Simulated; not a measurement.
All numbers below come from DFT PBE, scalar-relativistic, plane waves, PAW. All cells share a 420 eV cutoff and Γ-centred k meshes spaced at most about 0.3 Å⁻¹ (about 0.25 or finer for metals, 2π included). No spin polarisation.

Temperature and zero-point effects are left out.

Two relaxed structures of Be2P:

A.

```yaml
crystal:
  lattice:
    - [-1.58631, 1.58631, 3.14009]
    - [1.58631, -1.58631, 3.14009]
    - [1.58631, 1.58631, -3.14009]
  atoms:
    - { symbol: Be, position: [0.33714, 0.33714, 0.00000] }
    - { symbol: Be, position: [0.66286, 0.66286, 0.00000] }
    - { symbol: P, position: [0.00000, 0.00000, 0.00000] }
```

B.

```yaml
crystal:
  lattice:
    - [3.41838, 0.00000, 0.00000]
    - [-1.70919, 2.96040, 0.00000]
    - [0.00000, 0.00000, 3.65958]
  atoms:
    - { symbol: Be, position: [0.33333, 0.66667, 0.25714] }
    - { symbol: Be, position: [0.66667, 0.33333, 0.74286] }
    - { symbol: P, position: [0.00000, 0.00000, 0.00000] }
```

Task: Which form is favoured at zero pressure, and by what margin per atom?

Result: They are level within the accuracy (5 meV/atom apart, with A the lower in these runs). A has space group I4/mmm (No. 139), 10.5 Å³/atom and no gap on its mesh; B has space group P-3m1 (No. 164), 12.3 Å³/atom and no gap. Counting P atoms around Be (those within 1.25 times the shortest such distance or 1.15 times the sum of covalent radii; a plus sign parts nearer from farther groups), A has Be 1+4 and B has Be 3. Even the lower one lies +0.28 eV/atom against the reference forms of the elements (uncorrected), so neither is stable at this level. In A, around Be lie 1 Be at 2.05 Å, 1 P at 2.12 Å, 4 P at 2.47 Å and 4 Be at 2.50 Å; around P lie 2 Be at 2.12 Å and 8 Be at 2.47 Å. In B, Be is surrounded by 3 P at 2.19 Å and 6 Be at 2.66–2.73 Å; P is surrounded by 6 Be at 2.19 Å. Both come from invented guesses. The lowest form computed isn't among them: it has space group R3m (No. 160), 12.6 Å³/atom and lies 199 meV/atom below the best shown.

For metals, differences of a few meV/atom aren't resolved. Weakly bound directions are ill-defined at this level, which has no dispersion term (P-3m1), and this can change margins and order among such cells. In I4/mmm, P-3m1 an odd number of electrons in the primitive cell allows no gap without spin; a larger cell or a magnetic state could open one. Cells relaxed within their symmetry can be saddle points. Some candidate types were left out of the draw beforehand, so a known form may be missing.
